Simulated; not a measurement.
The calculation used DFT PBE, scalar-relativistic, plane waves, PAW. Settings of the last relaxation (3-atom cell): 420 eV, 12×12×8 k points, Gaussian smearing of 0.10 eV, no spin polarisation.

Formation energies are uncorrected and count from the elements' standard states at the same level.

Task: Propose a candidate for a trigonal metal that holds Ga and 2 more elements, with a formation energy near −0.28 eV/atom and a density near 5.74 g/cm³, in a cell of 3 atoms.

Result: InGaSe, space group P3m1 (No. 156). In is surrounded by 3 Se at 3.01 Å and 3 Ga at 3.08 Å; around Ga lie 3 Se at 2.76 Å and 3 In at 3.08 Å; Se has 3 Ga at 2.76 Å and 3 In at 3.01 Å.

```cif
data_structure
_symmetry_space_group_name_H-M 'P3m1'
_symmetry_Int_Tables_number 156
_cell_length_a 4.0541
_cell_length_b 4.0541
_cell_length_c 5.3569
_cell_angle_alpha 90.000
_cell_angle_beta 90.000
_cell_angle_gamma 120.000
_cell_volume 76.25
loop_
_atom_site_label
_atom_site_type_symbol
_atom_site_symmetry_multiplicity
_atom_site_Wyckoff_symbol
_atom_site_fract_x
_atom_site_fract_y
_atom_site_fract_z
_atom_site_occupancy
In1 In 1 b 0.33333 0.66667 0.33963 1
Ga1 Ga 1 c 0.66667 0.33333 0.71284 1
Se1 Se 1 a 0.00000 0.00000 0.98752 1
```

| Quantity | Value |
| --- | --- |
| Volume per atom | 25.42 Å³ |
| Density | 5.74 g/cm³ |
| Energy over the elements | −0.28 eV/atom |
| Gap on the 12×12×8 mesh of the 3-atom cell | 0 eV (a metal) |

It was reached by relaxing an invented guess, and it needn't be the stable form of this composition. The answer needn't be unique; the calculation gave this one.

The reference form of Se is held partly by dispersion forces, which this level lacks. A later test with randomly moved atoms came back to the same energy, though modes that don't fit the test's cell weren't probed.

Run times: of two of the runs behind this (PBE cell relaxation; inputs of 3 atoms), the shorter took 5.4 s of wall time and the longer 1.8 min, on one thread of Intel Xeon 6975P-C (Granite Rapids). Launch command: `dft run input.yaml --threads 1 --pin off --max-ram 2560MiB --backend cpu --events-out ev --progress --plain --runs-dir out`. The hosts were shared, so the times are rough. The program was a development build.
